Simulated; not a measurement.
The elements of this relaxed trial crystal are hidden behind letters.

```
lattice vectors (Å)
  -2.3151    2.3151    4.2084
   2.3151   -2.3151    4.2084
   2.3151    2.3151   -4.2084
fractional positions
X 0.0000 0.0000 0.0000
Z 0.7500 0.2500 0.5000
Z 0.2500 0.7500 0.5000
Z 0.5000 0.5000 0.0000
```

Computed with DFT PBE, scalar-relativistic, plane waves, PAW. Plane waves to 420 eV, an 8×8×8 mesh through Γ for the 4-atom cell and 0.02 eV Gaussian smearing; no spin polarisation.

- Space group: I4/mmm (No. 139)
- Conventional cell: a = 4.630 Å, c = 8.417 Å
- Volume per atom: 22.56 Å³
- Density: 4.51 g/cm³
- Energy over the elements: −2.107 eV/atom
- Gap on the 8×8×8 mesh of the 4-atom cell: 2.42 eV

Energies are uncorrected and count from the elements' standard states at the same level.

Task: X is a lanthanide and Z is a p-block element of period 3. Which elements are they?

Result: X = La, Z = Cl, so the formula is LaCl3. Density times volume gives a mean mass of 4.51 × 22.56/1.6605 = 61.3 u per atom, and this set has 61.3 u. Around La lie 12 Cl at 3.13–3.27 Å; around Cl on a site of symmetry -4m2 lie 4 La at 3.13 Å and 8 Cl at 3.13–3.27 Å; around Cl on a site of symmetry 4/mmm lie 8 Cl at 3.13 Å and 4 La at 3.27 Å. Other sets within the hints have nearly the same mass, so mass alone doesn't settle it; this one was computed.

Kohn–Sham gaps at this level usually fall short of measured ones. A structure relaxed within its symmetry needn't be a true minimum.

Wall times with 4 atoms in the input, where recorded: PBE single point, 4.6 s; PBE cell relaxation (2 runs), 27 to 33 s each. They ran on one thread of Arm Neoverse V2. Launch command: `dft run input.yaml --threads 1 --pin off --max-ram 2560MiB --backend cpu --events-out ev --progress --plain --runs-dir out`. This isn't a like-for-like benchmark. The hosts were shared with other jobs. The program was a development build.
